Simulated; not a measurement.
An input:

```yaml
crystal:
  lattice:
    - [-1.6119257869, 1.6110994652, 1.2125716746]
    - [1.6110994652, -1.6119257869, 1.2125716746]
    - [2.905528099, 2.905528099, -1.2140850844]
  atoms:
    - { symbol: Fe, position: [0.9999500018, 4.99982e-05, 0.0], spin: 2.834 }
    - { symbol: Fe, position: [0.7500499982, 0.2499500018, 0.5], spin: 2.834 }
hamiltonian:
  xc: r2scan
  pseudopotentials:
    kind: paw
    paw:
      Fe: "pseudopotentials/Fe.paw"
basis:
  ecutwfc: 500
  fft_grid_basis: typed
kpoints:
  mp_grid: { grid: [17, 17, 9], shift: [0, 0, 0] }
magnetization:
  spin_polarized: true
scf:
  occupations: { method: fermi_dirac, width: 0.05 }
  lower_state_search: "off"
output:
  stress: true
```

Terminal output

```
Engine: dft, x86_64-unknown-linux-gnu
Pseudopotentials: kind: paw
Pseudopotential: Fe, paw, valence charge 16, recommended cutoff 500 eV (meta_gga) 
Functional definition: r2SCAN
  parameter k0 = 0.174
  parameter k1 = 0.065
  parameter a1 = 4.9479
  exchange = r2scan_x(k0 = k0, k1 = k1, a1 = a1)
  correlation = r2scan_c
Crystal: 2 atoms, lattice volume = 22.707 Å³
Basis set: ecut = 500 eV, 583 PW (Γ), exchange–correlation on 80×80×128 points (64 copies of the dense FFT grid, shifted against one another)
Bands: 23, of which v1, the nominal top of the filled ones, is band 16 counted from 1 (15 counted from 0)
Symmetry: 4 space group operations
Space group: C2/c (ITA 15), of the structure as read, at distance tolerance 2.8e-5 Å
Magnetic group: BNS 15.85 (UNI 92), of the structure as read, at distance tolerance 2.8e-5 Å
k-points: 693 of 2601
Non-local potential: Fe, projectors of the file, l = 0: 3, l = 1: 2, l = 2: 3, l = 3: 1
PAW form: soft (Blöchl's): semilocal exchange-correlation on the pseudo side does not see the compensation charge
PAW frozen core: Fe, regenerated for the run's functional (the file was generated under x = pbe(κ = 0.804, μ = 0.2195149727645171), c = pbe(β = 0.06672455060314922))
PAW one-centre angular grid: Fe, 590 points (default); XC on 160 Gauss nodes
Initial density: superposition of atomic densities (chi_scale 0.1, normalization cell)
Starting moments: Σ|m| = 5.668 μB on 2 of 2 sites
Initial wavefunctions: pseudopotential atomic-orbital guess
Functional: x = r2scan, c = r2scan; τ floored in thin density (d = 2e-4 eV/Å³)
iter 1 solved again at ethr=1.29e-3 eV; its pass at ethr=3.10e-3 eV (dr2=4.13e-1 eV) is discarded
SCF iter   1: F=-8971.118664 eV  HF=-8970.511119 eV  |F-HF|=6.08e-1  |Δ(HF+E_count)|=         —  Δρ=4.98e-2 (↑1.80e-2 ↓4.98e-2)  dr2=4.14e-1  dr2_τ=3.57e-2  dr2_m=1.27e-1  M=5.269 μB ∫|m|=5.311 μB  β_m=1.00  ethr=1.29e-3  ⟨swp⟩=1.0  Hψ=177759  notcnv=0
SCF iter   2: F=-8971.490121 eV  HF=-8971.093753 eV  |F-HF|=3.96e-1  |Δ(HF+E_count)|=   5.83e-1  Δρ=2.96e-2 (↑7.65e-3 ↓2.96e-2)  dr2=9.78e-2  dr2_τ=2.79e-3  dr2_m=5.43e-2  M=5.222 μB ∫|m|=5.525 μB  β_m=1.00  ethr=1.29e-3  ⟨swp⟩=3.0  Hψ=65672  notcnv=0  defer=3  κ⁻¹=1.0e0(r=1)
SCF iter   3: F=-8971.557571 eV  HF=-8971.201216 eV  |F-HF|=3.56e-1  |Δ(HF+E_count)|=   1.07e-1  Δρ=1.14e-2 (↑6.69e-3 ↓1.14e-2)  dr2=1.19e-2  dr2_τ=3.37e-4  dr2_m=1.10e-2  M=5.227 μB ∫|m|=5.645 μB  β_m=1.00  ethr=3.06e-4  ⟨swp⟩=2.5  Hψ=68988  notcnv=0  defer=1464  κ⁻¹=9.9e-3(r=2)
SCF iter   4: F=-8971.575301 eV  HF=-8971.331843 eV  |F-HF|=2.43e-1  |Δ(HF+E_count)|=   1.31e-1  Δρ=6.06e-3 (↑6.06e-3 ↓2.14e-3)  dr2=3.35e-3  dr2_τ=3.59e-5  dr2_m=2.57e-3  M=5.239 μB ∫|m|=5.703 μB  β_m=1.00  ethr=3.73e-5  ⟨swp⟩=2.5  Hψ=71160  notcnv=0  defer=1576  κ⁻¹=5.2e-4(r=3)
SCF iter   5: F=-8971.581638 eV  HF=-8971.439076 eV  |F-HF|=1.43e-1  |Δ(HF+E_count)|=   1.07e-1  Δρ=2.77e-3 (↑2.77e-3 ↓1.34e-3)  dr2=4.94e-4  dr2_τ=2.15e-5  dr2_m=7.32e-4  M=5.248 μB ∫|m|=5.734 μB  β_m=1.00  ethr=1.05e-5  ⟨swp⟩=2.0  Hψ=66394  notcnv=0  defer=1683  κ⁻¹=2.6e-5(r=4)
SCF iter   6: F=-8971.584942 eV  HF=-8971.505045 eV  |F-HF|=7.99e-2  |Δ(HF+E_count)|=   6.60e-2  Δρ=2.44e-3 (↑2.44e-3 ↓9.61e-4)  dr2=5.95e-4  dr2_τ=1.10e-5  dr2_m=3.94e-4  M=5.258 μB ∫|m|=5.756 μB  β_m=1.20  ethr=1.54e-6  ⟨swp⟩=2.0  Hψ=62964  notcnv=0  defer=1701
Mixer restart at iter 6: flushing history
spin-set hold released at iteration 6 (site moments contracting): the magnetisation degrees of freedom join the quasi-Newton model from the next iteration; the mixer history was flushed
SCF iter   7: F=-8971.586845 eV  HF=-8971.540311 eV  |F-HF|=4.65e-2  |Δ(HF+E_count)|=   3.53e-2  Δρ=1.38e-3 (↑1.38e-3 ↓7.13e-4)  dr2=2.49e-4  dr2_τ=6.55e-6  dr2_m=9.38e-5  M=5.266 μB ∫|m|=5.773 μB  β_m=1.20  ethr=1.54e-6  ⟨swp⟩=2.0  Hψ=61275  notcnv=0  defer=1701  κ⁻¹=1.0e0(r=1)
SCF iter   8: F=-8971.588889 eV  HF=-8971.579985 eV  |F-HF|=8.90e-3  |Δ(HF+E_count)|=   3.97e-2  Δρ=7.38e-4 (↑7.38e-4 ↓4.70e-4)  dr2=4.42e-5  dr2_τ=1.42e-6  dr2_m=4.23e-5  M=5.280 μB ∫|m|=5.800 μB  β_m=1.20  ethr=7.77e-7  ⟨swp⟩=2.3  Hψ=66487  notcnv=0  defer=1728  κ⁻¹=8.2e-2(r=2)
SCF iter   9: F=-8971.589366 eV  HF=-8971.588038 eV  |F-HF|=1.33e-3  |Δ(HF+E_count)|=   8.05e-3  Δρ=3.03e-4 (↑3.03e-4 ↓2.85e-4)  dr2=1.26e-5  dr2_τ=2.65e-7  dr2_m=8.12e-6  M=5.288 μB ∫|m|=5.814 μB  β_m=1.20  ethr=1.38e-7  ⟨swp⟩=2.4  Hψ=55296  notcnv=0  defer=1728  κ⁻¹=6.2e-3(r=3)
SCF iter  10: F=-8971.589476 eV  HF=-8971.589412 eV  |F-HF|=6.47e-5  |Δ(HF+E_count)|=   1.37e-3  Δρ=1.13e-4 (↑1.13e-4 ↓1.08e-4)  dr2=1.12e-6  dr2_τ=6.78e-8  dr2_m=1.64e-6  M=5.293 μB ∫|m|=5.823 μB  β_m=1.20  ethr=3.93e-8  ⟨swp⟩=2.5  Hψ=54764  notcnv=0  defer=1728  κ⁻¹=1.2e-3(r=4)
SCF iter  11: F=-8971.589487 eV  HF=-8971.589484 eV  |F-HF|=2.10e-6  |Δ(HF+E_count)|=   7.29e-5  Δρ=2.95e-5 (↑1.71e-5 ↓2.95e-5)  dr2=1.00e-7  dr2_τ=5.12e-9  dr2_m=2.70e-8  M=5.295 μB ∫|m|=5.827 μB  β_m=1.20  ethr=3.13e-10  ⟨swp⟩=3.7  Hψ=148018  notcnv=0  κ⁻¹=5.2e-4(r=5)
SCF iter  12: F=-8971.589487 eV  HF=-8971.589485 eV  |F-HF|=1.56e-6  |Δ(HF+E_count)|=   7.01e-7  Δρ=1.77e-5 (↑1.65e-5 ↓1.77e-5)  dr2=3.17e-8  dr2_τ=1.34e-9  dr2_m=2.53e-8  M=5.295 μB ∫|m|=5.827 μB  β_m=1.20  ethr=3.13e-10  ⟨swp⟩=4.6  Hψ=109525  notcnv=0  κ⁻¹=1.8e-5(r=6)
SCF iter  13: F=-8971.589487 eV  HF=-8971.589487 eV  |F-HF|=4.71e-7  |Δ(HF+E_count)|=   1.44e-6  Δρ=9.74e-6 (↑8.20e-6 ↓9.74e-6)  dr2=9.31e-9  dr2_τ=1.85e-10  dr2_m=6.09e-9  M=5.296 μB ∫|m|=5.827 μB  β_m=1.20  ethr=9.92e-11  ⟨swp⟩=4.7  Hψ=108117  notcnv=0  κ⁻¹=5.3e-6(r=7)
```

The calculation hadn't finished when its time ran out.

Cost: the r2SCAN equation of state behind this (2 atoms in its input) was stopped at its time limit after 2.8 min of wall time on one thread of Intel Xeon Platinum 8259CL (Skylake/Cascade Lake). The command was `dft run input.yaml --threads 1 --pin off --max-ram 3584MiB --backend cpu --events-out ev --progress --plain --runs-dir out`. The host was shared, so the time is rough. The program was a development build.
